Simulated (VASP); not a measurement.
Runs of VASP 6.6.1 on PdS2. The structure is trigonal, space group P-3m1 (No. 164). The conventional cell has a = 3.514 Å, b = 3.514 Å, c = 5.669 Å, α = 90.00°, β = 90.00°, γ = 120.00°. Around Pd (site symmetry -3m) lie 6 S at 2.48 Å. S (site symmetry 3m) is surrounded by 3 Pd at 2.48 Å. The cell comes from a database or a generator and needn't be the stable form of this composition.

| spin | U | fixed moment (μB) | gap on the mesh (eV) | pressure (GPa) | moment (μB) | largest force (eV/Å) |
| --- | --- | --- | --- | --- | --- | --- |
| collinear, ferromagnetic start | Pd d U = 2 eV | - | 0.12 | (a) | 0.00 | 1.90 |
| collinear, ferromagnetic start | Pd d U = 5 eV | 4 | - | -3.7 | 4.00 | 0.16 |
| non-collinear, random start | Pd d U = 5 eV | - | none | -15.8 | 0.00 | 2.01 |
| collinear, ferromagnetic start | Pd d U = 2 eV | 2 | - | -10.6 | 2.00 | (b) |
| off | Pd d U = 5 eV | - | none | -15.9 | - | 2.01 |

Alike in all rows: task single point; level LDA+U; potentials or basis VASP PAW LDA potentials, release 64 (Pd, S); cell as given; k mesh 6 × 6 × 4; cutoff (eV) 520; smearing gaussian 0.05 eV.

Q: Fill in the values left out.

A: (a) -14.2; (b) 0.73.

Caveats: forces of over 1 eV/Å show positions far from the minimum, so gaps and moduli don't describe the material at rest (some runs); the moment is held away from its start (some runs); the total moment is fixed, so each spin has its own Fermi level (some runs); U without spin polarisation on a metal has little footing (some runs).

A k mesh can miss the band edges, and the runs leave out spin-orbit coupling on Pd.

A gap of «none» marks a metal or a gap under the smearing width.

Cost: 5 timed runs behind this (LDA+U single point; inputs of 3 atoms) needed 17 s to 3.6 min of wall time each (median 31 s), on one MPI rank of Intel Xeon Platinum 8488C (Sapphire Rapids). Launch command of the longest: `mpirun -np 1 vasp_ncl > vasp.out`. The hosts were shared with other jobs, which can slow a run.
